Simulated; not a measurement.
rocksalt-structured ThSb

Level of theory: DFT, PBE with spin–orbit coupling, two-component spinors; plane waves to 420 eV with PAW datasets, 10×10×10 k-mesh, Gaussian smearing of 0.05 eV; PAW files: the program's generated set soft_2.

```
Th Sb
1.0
     0.00000    3.18328    3.18328
     3.18328    0.00000    3.18328
     3.18328    3.18328    0.00000
Th Sb
1 1
Direct
  0.50000 0.50000 0.50000
  0.00000 0.00000 0.00000
```

The start was a prototype's sites filled with these elements; the Crystallography Open Database holds the compound in this structure.

The cell is relaxed to zero pressure at this level.

The cell has space group Fm-3m (read at 0.01 Å). In it the stress is 0.00, 0.00, 0.00, 0.00, 0.00, 0.00 GPa and the largest force component 0.000 eV/Å. Each change below starts from this cell, without further relaxation. Stress is in GPa, positive in compression, in the order xx, yy, zz, yz, xz, xy; energies are counted from the cell above and are free energies with the smearing's entropy, which match forces and stress in a metal.

Problem. One atom was moved along a Cartesian axis, and these forces appeared. Which atom, and about how far?
```tsv
atom	Fx (eV/Å)	Fy	Fz
Th1	-0.567	0.000	0.000
Sb2	0.567	0.000	0.000
```

Solution. Atom 1 (Th) is moved by 0.08 Å along x; the energy changes by 22.6 meV per cell. Moving the other atom the opposite way is the same thing.

Problem. A single strain component, atoms carried along, gave the stress 0.00, 0.00, 0.00, 0.00, 0.10, 0.00. Which component, and about how large?

Solution. An engineering strain of -1 % in xz; the energy changes by 0.2 meV per cell.

Time and hardware: 3 timed runs behind this (inputs of 2 atoms) took 23 to 41 s of wall time each, on 4 threads of Arm Neoverse V2. Launch command: `dft run input.yaml --threads 4 --pin off --max-ram 8192MiB --backend cpu --events-out ev --progress --plain --runs-dir out`. The hosts were shared, and the program was a development build.
